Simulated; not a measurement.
Property card of a SnCl2 sheet

The structure comes from a generated guess, relaxed at this level; another structure or a mixture of phases may lie lower.

Theory: DFT PBE, scalar-relativistic, plane waves, PAW. Settings: cutoff 420 eV, Γ-centred mesh 6×6×1 on the computed 3-atom cell, Gaussian smearing of 0.02 eV; no spin polarisation.

The sheet is periodic along a and b; c holds vacuum.

```yaml
crystal:
  periodic: [true, true, false]
  lattice:
    - [4.29684, 0.00000, 0.00000]
    - [-2.14842, 3.72117, 0.00000]
    - [0.00000, 0.00000, 28.96084]
  atoms:
    - { symbol: Sn, position: [0.00000, 0.00000, 0.29415] }
    - { symbol: Cl, position: [0.66667, 0.33333, 0.34549] }
    - { symbol: Cl, position: [0.33333, 0.66667, 0.24282] }
```

Formation energies are uncorrected and refer to the elements' standard structures at the same level (Cl₂ as a molecule). The references include grey tin.

```
Layer group                                                : p-3m1 (No. 72)
In-plane cell                                              : a = 4.297 Å, b = 4.297 Å, γ = 120.0°
Area per atom                                              : 5.33 Å²
Thickness between the outermost nuclei                     : 2.97 Å
Formation energy                                           : −1.016 eV/atom
Band gap over mesh and path                                : 2.37 eV
Löwdin character of the top 1 eV of the valence band       : Cl 3p 70 %, Sn 5s 28 %
Löwdin character of the lowest 1 eV of the conduction band : Sn 5p 81 %, Cl 3p 9 %
Bader charges (e)                                          : Sn1 1.30, Cl2 -0.65, Cl3 -0.65
```

Levels along Γ–M–K–Γ, in eV from a zero inside the gap, sorted by energy at each point. Points in fractions of the primitive reciprocal vectors: Γ (0.000 0.000 0.000), M (0.500 0.000 0.000), K (0.333 0.333 0.000).
```tsv
point	k (1/Å, with 2π)	band 11	band 12	band 13	band 14	band 15	band 16	band 17
Γ	0.000	-3.12	-3.12	-2.85	-1.98	1.19	2.87	2.87
-	0.121	-3.14	-3.07	-2.85	-1.88	1.31	2.80	2.92
-	0.241	-3.25	-3.02	-2.84	-1.69	1.60	2.71	3.05
-	0.362	-3.37	-2.99	-2.84	-1.54	1.87	2.78	3.22
-	0.482	-3.46	-2.99	-2.85	-1.48	2.00	3.10	3.39
-	0.603	-3.50	-3.00	-2.87	-1.49	2.07	3.45	3.52
-	0.724	-3.50	-3.01	-2.88	-1.53	2.12	3.60	3.68
M	0.844	-3.50	-3.01	-2.88	-1.55	2.14	3.63	3.76
-	0.914	-3.52	-3.01	-2.88	-1.53	2.18	3.62	3.75
-	0.984	-3.57	-3.02	-2.87	-1.47	2.30	3.57	3.73
-	1.053	-3.65	-3.02	-2.87	-1.38	2.48	3.51	3.68
-	1.123	-3.76	-3.01	-2.87	-1.30	2.69	3.44	3.63
-	1.192	-3.87	-2.99	-2.88	-1.24	2.92	3.38	3.56
-	1.262	-3.95	-2.96	-2.90	-1.20	3.13	3.32	3.47
K	1.332	-3.99	-2.93	-2.93	-1.19	3.27	3.27	3.41
-	1.471	-3.88	-3.00	-2.87	-1.22	3.10	3.15	3.57
-	1.610	-3.66	-3.08	-2.83	-1.29	2.83	2.98	3.63
-	1.750	-3.45	-3.11	-2.81	-1.37	2.51	2.79	3.55
-	1.889	-3.27	-3.11	-2.83	-1.46	2.14	2.65	3.36
-	2.028	-3.16	-3.08	-2.84	-1.63	1.72	2.65	3.12
-	2.167	-3.12	-3.08	-2.84	-1.85	1.34	2.78	2.94
Γ	2.307	-3.12	-3.12	-2.85	-1.98	1.19	2.87	2.87
```

The last run used a 6×6×1 mesh for its 3-atom cell and Gaussian smearing of 0.02 eV. Kohn–Sham gaps at this level usually fall short of measured ones.

One of the runs behind this, the PBE single point (3 atoms in its input), took 35 s on one thread of Arm Neoverse V2, with a peak memory of 0.58 GiB. The command was `dft run input.yaml --threads 1 --pin off --max-ram 3072MiB --backend cpu --events-out ev --progress --plain --runs-dir out`. The host was shared, so the time is rough. The program was a development build.
